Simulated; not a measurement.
# RbGdS2 (NaFeO2 type): zero-pressure volume and bulk modulus with r²SCAN + rVV10

The task here is to estimate one member of a computed series from the others.

Program: an electronic-structure code. Level of theory: DFT r²SCAN + rVV10 with U = 4 eV on Gd 4f, scalar-relativistic, plane waves, PAW. These are calculated values, not measurements.

3 further runs of the same task are left out: 1 that didn't finish, 2 set aside as unsound or not needed.

## The system as given

Symmetry: R-3m, No. 166, trigonal system. Conventional cell: a = 4.107 Å, b = 4.107 Å, c = 22.930 Å, α = 90.00°, β = 90.00°, γ = 120.00°. Rb (site symmetry -3m) has 6 S at 3.32 Å as nearest neighbours. Gd (site symmetry -3m) is surrounded by 6 S at 2.80 Å. Around S (site symmetry 3m) lie 3 Gd at 2.80 Å and 3 Rb at 3.32 Å.

As a file:

```cif
data_structure
_symmetry_space_group_name_H-M 'P 1'
_symmetry_Int_Tables_number 1
_cell_length_a 8.0028
_cell_length_b 8.0028
_cell_length_c 8.0028
_cell_angle_alpha 29.738
_cell_angle_beta 29.738
_cell_angle_gamma 29.738
_cell_volume 111.67
loop_
_atom_site_label
_atom_site_type_symbol
_atom_site_fract_x
_atom_site_fract_y
_atom_site_fract_z
_atom_site_occupancy
Rb1 Rb 0.50000 0.50000 0.50000 1
Gd1 Gd 0.00000 0.00000 0.00000 1
S1 S 0.26818 0.26818 0.26818 1
S2 S 0.73182 0.73182 0.73182 1
```

An earlier run on this cell at PBE+U (U_eff = 6 eV on Gd 4f) gave 0.79 GPa at 27.917 Å³/atom (6×6×6 mesh), gap on the mesh 2.02 eV, moments in the atoms' spheres Gd 6.99 μB.

The first run:

Input file input.yaml:

```yaml
crystal:
  lattice:
    - [2.0536369614, 1.1856678525, 7.6434462323]
    - [-2.0536369614, 1.1856678525, 7.6434462323]
    - [0.0, -2.371335705, 7.6434462322]
  atoms:
    - { symbol: Rb, position: [0.5, 0.5, 0.5] }
    - { symbol: Gd, position: [0.0, 0.0, 0.0], spin: 7.69 }
    - { symbol: S, position: [0.2681818729, 0.2681818729, 0.2681818729] }
    - { symbol: S, position: [0.7318181271, 0.7318181271, 0.7318181271] }
basis:
  ecutwfc: 500
  ecutrho_ratio: 4
kpoints:
  mp_grid: { grid: [6, 6, 6] }
hamiltonian:
  xc: r2scan
  dispersion: rvv10
  hubbard: { sites: [{ species: Gd, l: f, u_eff: 4.0 }] }
scf:
  occupations: { method: gaussian, width: 0.05 }
  lower_state_search: "off"
output:
  forces: true
  stress: true
  eigenvalues: true
  populations: true
magnetization:
  spin_polarized: true
relax:
  f_tol: 0.02
  max_steps: 40
  cell: { stress_tol: 0.2, fix: [volume] }
checkpoint:
  read: start.run
  write: ck
  compress: false
  write_wavefunctions: false
  write_every: 100000
```

start.run holds the state of a PBE+U run on this cell.

Command:

```sh
dft run input.yaml --threads 4 --pin off --max-ram 6144MiB --backend cpu --events-out ev --progress --plain --runs-dir out
```

Among the steps run: At the given cell; Stepping to 27.805 Å³/atom; Stepping to 27.632 Å³/atom; Volume × 0.98 of the new zero; Volume × 1.02 of the new zero; Volume × 0.96 of the new zero; Volume × 1.04 of the new zero.

One table of the session follows, with a row left open; its other results are not shown here.

It belongs to the step «Energy and pressure against volume». 

```
volume (Å³/atom)  energy (meV/atom)  pressure (GPa)
          26.527               7.02            2.12
          27.080               1.69            1.00
          27.632               0.00            0.00
          28.185                  ?               ?
          28.737               6.06           -1.69
```

Q: Estimate the row for volume (Å³/atom) = 28.185 from the others.

Worked estimate for «energy (meV/atom)». A straight line through the neighbours (27.632, 0.00) and (28.737, 6.06) gives 0.00 + (6.06 − 0.00) × (28.185 − 27.632) / (28.737 − 27.632) = 3.03; a parabola fitted to 3 rows on both sides gives 1.46.

**Answer.** energy (meV/atom): 1.57; pressure (GPa): -0.90. In «energy (meV/atom)» the line misses by +1.46 and the parabola by -0.11.

Cost: 8 of the runs behind this (inputs of 4 atoms) took 11 to 51 s of wall time each (median 50 s), on 4 threads of AMD EPYC 7B13 (Zen 3). Among them: PBE+U fixed-volume relaxation, 11 s. The hosts were shared, so the times are rough. The program was a development build.
